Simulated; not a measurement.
Reactions of C7H16 (`CCCCC(C)C`).

Computed with an electronic-structure code on PBE0-D4/def2-TZVP structures; ΔE is electronic, products minus reactants. CCSD(T)/CBS adds triple-zeta CCSD(T) − MP2 to the extrapolated MP2 energy (def2 sets, frozen cores). This one scheme is used for every species, atoms too. No spin–orbit coupling; open shells (•) take unrestricted orbitals. Spin–orbit coupling would lower the free atoms: a little for C. For Ge outer-core shells are correlated without core-valence functions, so the limit isn't a true one: a few kJ/mol of doubt a bond, and 10 to 20 or more in all where bonds break to atoms. Scalar relativity is left out up to krypton. Each species was taken in one conformer, which may not be the lowest.

```tsv
reaction	MP2/CBS(def2) (kcal/mol)	CCSD(T)/CBS(def2) (kcal/mol)
`CCCCC(C)C` + `NB(N)O` → `CC(C)OB(N)N` + `CCCC`	9.3	7.8
`CCCCC(C)C` + `[CH3][GeH]([OH])[F]` → `CC[O][GeH]([CH3])[F]` + `CCC(C)C`	11.6	10.3
`CCCCC(C)C` + H₂ → `CC(C)C` + `CCC`	-13.2	-14.2
`CCCCC(C)C` + H₂ → `CCCC` + `CCC`	-11.4	-12.7
`CCCCC(C)C` + H₂ → `CCCCCC` + CH₄	-12.9	-13.8
`CCCCC(C)C` → `CCCC(C)C` + `[CH2]` (triplet)	107.6	104.6
`CCCCC(C)C` + `CC` → `CCCCCC(C)C` + CH₄	-2.4	-2.0
`CCCCC(C)C` + `C[NH][ZnH]` → `C[N](C)[ZnH]` + `CCCC(C)C`	7.7	7.7
`CCCCC(C)C` + `[OH][Ge][Cl]` → `CC(C)[O][Ge][Cl]` + `CCCC`	9.9	8.8
`CCCCC(C)C` → 7 C• + 16 H•	2200.9	2185.5
```

Largest T1 diagnostic: 0.015, for `C[NH][ZnH]`.

Wall-clock times of runs on species here (2 to 26 atoms): PBE0-D4/def2-TZVP relaxation (20 runs), 0.15 to 47 s each on 2 to 6 threads, plus one NVIDIA H100 GPU for 8 of the runs; PBE0-D4/def2-TZVP vibrational analysis (12 runs), 0.15 s to 3.1 min each on 2 to 4 threads. They ran on various AMD EPYC, Arm Neoverse and Intel Xeon processors (where recorded). Some hosts and some GPUs were shared with other jobs. The program was a development build.
